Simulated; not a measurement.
Method: DFT PBE, scalar-relativistic, plane waves, PAW. All cells share a 420 eV cutoff and Γ-centred k meshes spaced at most about 0.3 Å⁻¹ (about 0.25 or finer for metals, 2π included). No spin polarisation.

Each guess is relaxed in cell and atoms at zero pressure, on a coarse mesh first where it starts far from rest and then on a converged one. The steps can't lower the symmetry of the start, but it can rise. Energies are static (0 K, no zero-point motion).

Two unrelaxed guesses for GaB₃Sb₄:

Guess 1.

```xyz
8
Lattice="3.8554 0.0000 0.0000 0.0000 3.8554 0.0000 0.0000 0.0000 10.9046" Properties=species:S:1:pos:R:3 pbc="T T T"
Ga    0.0000    0.0000    5.4523
B     0.0000    0.0000    0.0000
B     1.9277    1.9277    2.7262
B     1.9277    1.9277    8.1785
Sb    1.9277    0.0000    1.3631
Sb    0.0000    1.9277    4.0892
Sb    1.9277    0.0000    6.8154
Sb    0.0000    1.9277    9.5416
```

Guess 2.

```xyz
8
Lattice="3.8413 0.0000 0.0000 -1.9207 3.3267 0.0000 0.0000 0.0000 12.6837" Properties=species:S:1:pos:R:3 pbc="T T T"
Ga    1.9207    1.1089    3.1752
B     1.9207    1.1089    9.5171
B     0.0000    2.2178    0.0043
B     0.0000    2.2178    6.3462
Sb    1.9207    1.1089    5.5442
Sb    1.9207    1.1089   11.8861
Sb    0.0000    2.2178    2.3733
Sb    0.0000    2.2178    8.7151
```

Task: Which guess leads to the lower structure, and by how much?

Result: Guess 1 ends lower, by 30 meV/atom. Guess 1: P-4m2 at 20.3 Å³/atom → P-4m2 at 20.9 Å³/atom; Guess 2: P3m1 at 20.3 Å³/atom → P3m1 at 20.8 Å³/atom. Counting Sb atoms around B and Ga (those within 1.25 times the shortest such distance or 1.15 times the sum of covalent radii), the end of guess 1 and the end of guess 2 both have Ga 4, B 4. End of guess 1. Conventional cell: a = 3.866 Å, c = 11.166 Å. Ga has 4 Sb at 2.58 Å; around B on a site of symmetry -4m2 lie 4 Sb at 2.32 Å; Sb on its first site has 4 B at 2.32 Å; 2 more sites not described. End of guess 2. Conventional cell: a = 3.847 Å, c = 12.977 Å. Ga is surrounded by 4 Sb at 2.54–2.65 Å; B on its first site is surrounded by 4 Sb at 2.30–2.34 Å; around Sb on its first site lie 3 B at 2.34 Å and 1 Ga at 2.65 Å; 5 more sites not described.

Ends held by symmetry can be saddle points. Neither end is the lowest form computed: that has Ga and B ordered on zinc blende sites, space group I-42m (No. 121) and lies 5 meV/atom below the better end. Even the lowest of the cells shown lies +0.34 eV/atom against the elements. These runs have no spin–orbit coupling, which can matter for Sb. Some candidate types were left out of the draw beforehand, so a known form may be missing.
